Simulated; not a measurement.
Computed with an electronic-structure code, DFT PBE, scalar-relativistic, plane waves, PAW. Settings: cutoff 420 eV, Γ-centred meshes spaced at most about 0.3 Å⁻¹, and about 0.25 Å⁻¹ or finer for metals (2π included), Gaussian smearing. No spin polarisation in the final relaxations.

Each of these unrelaxed guesses is relaxed in cell and atoms within its symmetry. A guess keeps its type if space group and coordination stay and the shape of the cell changes little (axis ratios within about 15 %, angles within 6°); the volume may change.

1. Sn2GeO3

```
CELL_PARAMETERS angstrom
2.68515 1.55027 4.26569
-2.68515 1.55027 4.26569
0.00000 -3.10055 4.26569
ATOMIC_POSITIONS crystal
Sn 0.62652 0.62652 0.62652
Sn 0.37348 0.37348 0.37348
Ge 0.00000 0.00000 0.00000
O 0.00000 0.50000 0.00000
O 0.50000 0.00000 0.00000
O 0.00000 0.00000 0.50000
```

2. In4Sb

```
CELL_PARAMETERS angstrom
-3.16427 3.16427 3.16427
3.16427 -3.16427 3.16427
3.16427 3.16427 -3.16427
ATOMIC_POSITIONS crystal
In 0.50000 0.50000 0.50000
In 0.50000 0.00000 0.00000
In 0.00000 0.00000 0.50000
In 0.00000 0.50000 0.00000
Sb 0.00000 0.00000 0.00000
```

3. Si2P

```
CELL_PARAMETERS angstrom
0.00000 2.81459 2.81459
2.81459 0.00000 2.81459
2.81459 2.81459 0.00000
ATOMIC_POSITIONS crystal
Si 0.25000 0.25000 0.25000
Si 0.75000 0.75000 0.75000
P 0.00000 0.00000 0.00000
```

Question: Which keep their type?

Answer: Guesses 2 and 3 keep their type.

```
guess  kept  start group  end group  V start (Å³/atom)  V end  b/a and c/a, end over start  nearest neighbours start  nearest neighbours end
    1    no         R-3m       R-3m               17.8   17.8                   1.00, 0.70          Ge 6, O 6, Sn 16         Ge 6, O 4, Sn 3
    2   yes        Im-3m      Im-3m               25.3   35.6                   1.00, 1.00                In 2, Sb 8              In 2, Sb 8
    3   yes        Fm-3m      Fm-3m               14.9   16.2                   1.00, 1.00                 P 8, Si 4               P 8, Si 4
```

Neighbours count within 15 % of an atom's shortest distance; end groups are read at 0.02 Å (0.05 Å in metals).

Spin–orbit coupling, which can matter for Sb, is left out. In Si2P Fm-3m an odd number of electrons in the primitive cell allows no gap without spin; a larger cell or a magnetic state could open one. A magnetic state wasn't ruled out in cells without spin, among them Si2P Fm-3m. Cells relaxed within their symmetry can be saddle points.

Run times: 3 of the runs behind this (PBE cell relaxation; inputs of 3 to 6 atoms) took 17 to 51 s of wall time each, on one thread of AMD EPYC 7R43 (Zen 3) or AMD EPYC 9R45 (Zen 5). Launch command: `dft run input.yaml --threads 1 --pin off --max-ram 2560MiB --backend cpu --events-out ev --progress --plain --runs-dir out`. The hosts were shared, and the program was a development build.
